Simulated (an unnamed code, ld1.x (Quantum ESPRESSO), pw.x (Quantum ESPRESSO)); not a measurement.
## From atom to crystal: PAW potential for Au

* Element: gold
* Generator: ld1.x (Quantum ESPRESSO) 7.5
* Type: PAW
* Functional: PBE
* Relativity: scalar-relativistic
* Frozen core: [Kr] 4d10 4f14
* Valence charge: 19
* Reference configuration: 5s2 5p6 5d9 6s0 6p0 (charge +2)
* Partial waves: 5s (bound): rcut 1.20, rcutus 1.60 bohr; 6s (bound, empty): rcut 1.20, rcutus 1.60 bohr; 5p (bound): rcut 1.80, rcutus 1.95 bohr; 6p (bound, empty): rcut 1.80, rcutus 1.95 bohr; 5d (bound): rcut 1.85, rcutus 2.10 bohr; 5d channel at -0.7 Ry: rcut 1.85, rcutus 2.10 bohr; 5f channel at 0.35 Ry: rcut 1.30, rcutus 1.75 bohr
* Local potential: all-electron potential smoothed inside 0.94 bohr (lloc = -2)
* Core correction: Bessel-smoothed model core inside 0.70 bohr
* Augmentation charge: BESSEL, radius 1.10 bohr

Atomic tests: ghost test: ghost state, extra bound levels that the all-electron valence spectrum of the same l lacks: s at -39.8 eV (p, d not tested); a true bound ghost makes a file unfit for plane-wave use (spherical-Bessel basis up to 400 Ry, 20 bohr box); configuration tests: 1 of 7 tests not solved or not reliable; lowest eigenvalue of the overlap operator: -0.19 (p channel); it is negative, so in a basis up to 400 Ry S is not positive definite.

Crystal test: diamond Au in pw.x 7.5, no spin, 8³ k-points, Fermi–Dirac smearing 0.01 Ry, cutoffs 50/400 Ry. The lattice is a test structure that the element need not adopt, and mesh and smearing are coarse.

pw.x input:

```
&control
  calculation='scf', prefix='x', pseudo_dir='./', outdir='./tmp', tstress=.true., disk_io='none'
/
&system
  ibrav=0, nat=2, ntyp=1, ecutwfc=50, ecutrho=400, nbnd=29,
  occupations='smearing', smearing='fd', degauss=0.01
/
&electrons
  conv_thr=1e-09, mixing_beta=0.4, electron_maxstep=70
/
ATOMIC_SPECIES
Au 1.0 Au.UPF
CELL_PARAMETERS angstrom
  0.00000000 3.07873057 3.07873057
  3.07873057 0.00000000 3.07873057
  3.07873057 3.07873057 0.00000000
ATOMIC_POSITIONS crystal
Au 0.0000 0.0000 0.0000
Au 0.2500 0.2500 0.2500
K_POINTS automatic
8 8 8 0 0 0
```

```bash
pw.x < Au.scf.in > Au.scf.out
```

How does the run end?

Failed (cdiaghg: S matrix not positive definite). The atomic test gives a lowest overlap eigenvalue of -0.19 in the p channel. Note: ghost state, extra bound levels that the all-electron valence spectrum of the same l lacks: s at -39.8 eV (p, d not tested). A true bound ghost makes a file unfit for plane-wave use. Its overlap operator is not positive definite. Atomic configuration tests: 1 of 7 tests not solved or not reliable. The log shows:

```
Message from routine setup:
     using ibrav=0 with symmetry is DISCOURAGED, use correct ibrav instead
     lattice parameter (alat)  =       8.2278  a.u.
     unit-cell volume          =     393.8598 (a.u.)^3
     number of electrons       =        38.00
     number of Kohn-Sham states=           29
     kinetic-energy cutoff     =      50.0000  Ry
     charge density cutoff     =     400.0000  Ry
     scf convergence threshold =      1.0E-09
     Exchange-correlation= SLA  PW   PBX  PBC
     number of k points=    29  Fermi-Dirac smearing, width (Ry)=  0.0100
     negative rho (up, down):  7.206E-05 0.000E+00
     iteration #  1     ecut=    50.00 Ry     beta= 0.40
     Error in routine cdiaghg (95):
     S matrix not positive definite
```
